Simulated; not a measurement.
# V4GeS8 (F-43m): energies of magnetic orders

The task here is to estimate one member of a computed series from the others.

Computed with an electronic-structure code (DFT r²SCAN, scalar-relativistic, plane waves, PAW, unless a step's input says otherwise).

**The starting structure**

The structure is cubic, space group F-43m (No. 216). The conventional cell has a = 9.685 Å, b = 9.685 Å, c = 9.685 Å, α = 90.00°, β = 90.00°, γ = 90.00°. V (site symmetry 3m) is surrounded by 6 S at 2.28 to 2.57 Å. Ge (site symmetry -43m) has 4 S at 2.27 Å as nearest neighbours. Around S (site symmetry 3m) lie 3 V at 2.28 Å. Around S (site symmetry 3m) lie 1 Ge at 2.27 Å and 3 V at 2.57 Å.

As a file:

```cif
data_structure
_symmetry_space_group_name_H-M 'P 1'
_symmetry_Int_Tables_number 1
_cell_length_a 6.8485
_cell_length_b 6.8485
_cell_length_c 6.8485
_cell_angle_alpha 60.000
_cell_angle_beta 60.000
_cell_angle_gamma 60.000
_cell_volume 227.12
loop_
_atom_site_label
_atom_site_type_symbol
_atom_site_fract_x
_atom_site_fract_y
_atom_site_fract_z
_atom_site_occupancy
V1 V 0.39642 0.81075 0.39642 1
V2 V 0.39642 0.39642 0.81075 1
V3 V 0.39642 0.39642 0.39642 1
V4 V 0.81075 0.39642 0.39642 1
Ge1 Ge 0.00000 0.00000 0.00000 1
S1 S 0.62872 0.11385 0.62872 1
S2 S 0.62872 0.62872 0.11385 1
S3 S 0.62872 0.62872 0.62872 1
S4 S 0.11385 0.62872 0.62872 1
S5 S 0.13522 0.59434 0.13522 1
S6 S 0.13522 0.13522 0.59434 1
S7 S 0.13522 0.13522 0.13522 1
S8 S 0.59434 0.13522 0.13522 1
```

This cell comes from an earlier session at r²SCAN: 17.471 Å³/atom at -0.03 GPa, on a 4×4×4 mesh.

Set-up of the first run:

File input.yaml:

```yaml
crystal:
  lattice:
    - [0.0, 4.8425855952, 4.8425855952]
    - [4.8425855952, 0.0, 4.8425855952]
    - [4.8425855952, 4.8425855952, 0.0]
  atoms:
    - { symbol: V, position: [0.3964160818, 0.8107517546, 0.3964160818], spin: 2.0 }
    - { symbol: V, position: [0.3964160818, 0.3964160818, 0.8107517546], spin: 2.0 }
    - { symbol: V, position: [0.3964160818, 0.3964160818, 0.3964160818], spin: 2.0 }
    - { symbol: V, position: [0.8107517546, 0.3964160818, 0.3964160818], spin: -2.0 }
    - { symbol: Ge, position: [0.0, 0.0, 0.0] }
    - { symbol: S, position: [0.6287171309, 0.1138486072, 0.6287171309] }
    - { symbol: S, position: [0.6287171309, 0.6287171309, 0.1138486072] }
    - { symbol: S, position: [0.6287171309, 0.6287171309, 0.6287171309] }
    - { symbol: S, position: [0.1138486072, 0.6287171309, 0.6287171309] }
    - { symbol: S, position: [0.1352214829, 0.5943355512, 0.1352214829] }
    - { symbol: S, position: [0.1352214829, 0.1352214829, 0.5943355512] }
    - { symbol: S, position: [0.1352214829, 0.1352214829, 0.1352214829] }
    - { symbol: S, position: [0.5943355512, 0.1352214829, 0.1352214829] }
basis:
  ecutwfc: 500
  ecutrho_ratio: 4
kpoints:
  mp_grid: { grid: [4, 4, 4] }
hamiltonian:
  xc: r2scan
scf:
  occupations: { method: gaussian, width: 0.05 }
  lower_state_search: "off"
output:
  forces: true
  stress: true
  eigenvalues: true
  populations: true
magnetization:
  spin_polarized: true
```

Launch:

```console
> dft run input.yaml --threads 8 --pin off --max-ram 22528MiB --backend cpu --events-out ev --progress --plain --runs-dir out
```

Steps of the session up to this table: Ferrimagnetic, in the cell as typed; Antiferromagnetic, in the cell as typed; No spin polarisation.

One table of the session follows, with a row left open; its other results are not shown here.

It belongs to the step «The orders side by side». 

```
                                  order  above the lowest (meV/atom)  largest moment (μB)
                          ferromagnetic                          5.4                 0.92
    ferrimagnetic, in the cell as typed                            ?                    ?
antiferromagnetic, in the cell as typed                          0.0                 1.13
                   no spin polarisation                         55.5                 0.00
```

**Question.** Estimate the row for ferrimagnetic, in the cell as typed.

As computed: above the lowest (meV/atom): 4.2; largest moment (μB): 1.35. In the column «above the lowest (meV/atom)» it lies between antiferromagnetic, in the cell as typed (0.0) and ferromagnetic (5.4).

The first row is the run of the earlier session that started with parallel moments (-1786.9976 eV/atom).

To keep in mind: Only these orders were tried, at zero temperature; the one found in experiment may not be among them. Warnings in the runs' records: stability check not made, stress scf threshold loose.

Wall times with 13 atoms in the input, where recorded: r2SCAN single point (3 runs), 3 to 22 s each; r2SCAN relaxation, 25 s; r2SCAN cell relaxation, 3.4 min. They ran on 8 threads of Intel Xeon Platinum 8488C (Sapphire Rapids). Each time covers all that its run computed. The hosts were shared with other jobs. The program was a development build.
